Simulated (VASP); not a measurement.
Crystal: MgGe2N2.

```
Mg Ge N
1.0
     3.89904    0.00000    0.00000
    -1.94952    3.37666    0.00000
     0.00000    0.00000    6.33950
Mg Ge N
1 2 2
Direct
  0.00000 0.00000 0.50000
  0.33333 0.66667 0.00000
  0.66667 0.33333 0.00000
  0.33333 0.66667 0.50000
  0.66667 0.33333 0.50000
```

The cell was built by a generator and needn't be a form met in nature.

```yaml
Program: VASP 6.6.1
Task: relaxation of cell and atoms
Functional: PBE
Potentials_or_basis: VASP PAW PBE potentials, release 64 (Mg, Ge_d, N)
Cutoff: 520 eV
k_mesh: 4 × 4 × 2
Occupations: gaussian, width 0.15 eV
Spin: no spin polarisation
```

At the start: pressure 2.3 GPa; volume 16.69 Å³/atom.

Problem. Where does the relaxation end?

Solution. Over 19 steps the energy falls by 731.6 meV/atom and the volume is 14.35 Å³/atom (-14.0 %); space group P6/mmm (No. 191, to 0.05 Å).

Step by step:
```csv
step,energy change (eV),largest force (eV/Å),pressure (GPa),volume (Å³)
1,0.0000,0.0000,2.33,83.46
2,-0.4070,0.0000,-4.63,86.25
3,-0.4882,0.0000,-6.99,87.26
4,-0.5757,0.0000,-10.78,89.13
5,-0.7421,0.0000,-10.73,87.99
6,-1.2794,0.0000,-12.86,84.22
7,-2.7451,0.0000,-10.66,75.03
8,48.5227,0.0000,396.92,49.63
9,-2.2135,0.0000,-9.75,74.48
10,-3.3132,0.0000,10.78,69.24
11,-3.5026,0.0000,-3.84,71.01
12,-3.6072,0.0000,-0.67,69.95
13,-3.6294,0.0000,1.01,69.80
14,-3.6388,0.0000,2.33,69.62
15,-3.6533,0.0000,1.61,70.78
16,-3.6483,0.0000,-2.03,73.56
17,-3.6583,0.0000,-1.86,71.92
18,-3.6568,0.0000,0.93,71.30
19,-3.6581,0.0000,0.47,71.74
```

Final structure:
```
CELL_PARAMETERS angstrom
4.69135 0.00000 0.00000
-2.34567 4.06283 0.00000
0.00000 0.00000 3.76381
ATOMIC_POSITIONS crystal
Mg 0.00000 0.00000 0.50000
Ge 0.33333 0.66667 0.00000
Ge 0.66667 0.33333 0.00000
N 0.33333 0.66667 0.50000
N 0.66667 0.33333 0.50000
```

Caveat: the k mesh is coarse (spacing up to 0.50 Å⁻¹), so the values aren't converged; the relaxation stopped at a loose force limit of 0.08 eV/Å, so its end isn't a converged minimum.

Time and hardware: the PBE cell relaxation behind this (5 atoms in its input) needed 2.8 min on one MPI rank of Intel Xeon Platinum 8259CL (Skylake/Cascade Lake). Command: `mpirun -np 1 vasp_std > vasp.out`. The host was shared, so the time is rough.
